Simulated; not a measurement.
# ClF₅: from a trial structure to a relaxed crystal

These are results of DFT PBE, scalar-relativistic, plane waves, PAW, not measurements. Cutoff 420 eV, Γ-centred k mesh, Gaussian smearing, collinear spin, first started from parallel moments.

ClF₅ was placed on the sites of a reported Be5Au cell (F-43m, No. 216), with Cl in place of Au, F in place of Be, at a guessed volume.

```xyz
6
Lattice="0.0000 3.4396 3.4396 3.4396 0.0000 3.4396 3.4396 3.4396 0.0000" Properties=species:S:1:pos:R:3 pbc="T T T"
Cl    0.0000    0.0000    0.0000
F     4.2995    2.5797    4.2995
F     4.2995    4.2995    2.5797
F     2.5797    2.5797    2.5797
F     2.5797    4.2995    4.2995
F     5.1594    5.1594    5.1594
```

Cell and atoms relax at zero pressure; the relaxation can't lower the symmetry of the start.

The zero of energy is the elements' standard structures at the same level (Cl₂, F₂ as molecules); no fitted shifts are applied.

(1) Which crystal results?

(2) What are its volume, energy, gap and moment?

## Answers

(1) It keeps F-43m (No. 216). Conventional cell: a = 6.703 Å. Cl has 16 F at 2.78–2.90 Å; F on Wyckoff site e (4 atoms of the primitive cell) is coordinated by 6 F at 2.37 Å, 3 F at 2.78 Å and 3 Cl at 2.78 Å; F on Wyckoff site d (1 atom of the primitive cell) is coordinated by 12 F at 2.78 Å and 4 Cl at 2.90 Å.

Space group F-43m (No. 216). a = 6.703 Å, b = 6.703 Å, c = 6.703 Å, α = 90.00°, β = 90.00°, γ = 90.00°
| atom | site | symmetry | x | y | z |
| --- | --- | --- | --- | --- | --- |
| Cl | 4a | -43m | 0.0000 | 0.0000 | 0.0000 |
| F | 16e | .3m | 0.6248 | 0.1248 | 0.8752 |
| F | 4d | -43m | 0.2500 | 0.2500 | 0.7500 |

(2) The volume per atom is 12.55 Å³. The density is 2.88 g/cm³. The energy over the elements is 0.66 eV/atom and the gap on the 10×10×10 mesh is 0 eV (a metal). The net moment per atom is 1.00 μB and the largest site moment is 1.50 μB.

The final run used a 10×10×10 mesh on its 6-atom cell and 0.10 eV smearing. For metals, differences of a few meV/atom aren't resolved. Symmetry constrained the relaxation, so the result can be a saddle point.

Cost: 3 runs of about 4.7 core-minutes in all, on Intel Xeon Processor @ 2.70GHz (shared hosts).